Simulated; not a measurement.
**Two states of EuSi2Au2**

```
Si Eu Au
1.0
    -0.07618    4.13638    0.05041
     4.40551   -0.07618    0.15326
     1.98685    1.97161   -4.97935
Si Eu Au
2 1 2
Direct
  0.41709 0.37738 0.22972
  0.61134 0.62284 0.75209
  0.00046 0.00275 0.02163
  0.76539 0.23474 0.50177
  0.26708 0.75984 0.49759
```

Level: r2SCAN, with U_eff = 7.21 eV on Eu f (all-electron-ortho-atomic projectors); 500 eV; 5×4×4 (shifted by 0.5, 0, 0.5 steps) mesh; fermi-dirac occupations (width 0.1 eV); the program, fixed geometry.

State A: Eu3 up (collinear spin). State B: no moments (no spin polarisation).

**Question.** Which state is lower, and how do they differ?

**Answer.** State A is lower by 1537.2 meV an atom at zero smearing; in free energy at this smearing B lies +1540.2 meV an atom from A.

```csv
state,free energy (meV/atom),largest moment in a small sphere (μB),net moment (μB/cell),gap on mesh (eV),pressure (GPa),largest force (eV/Å)
A,0.0,6.91,7.10,metal,8.8,2.07
B,1540.2,0.00,0.00,metal,3.6,2.31
```

Origin: a strained cell with displaced atoms, so it need not be a known compound. Caveats: the k mesh is coarse if the cell is a metal; atoms or cell far from equilibrium; open f shell without moments.

Of two timed runs behind this (inputs of 5 atoms), the shorter took 1.8 min of wall time and the longer 25 min, on one thread (processor not recorded). The program was a development build.
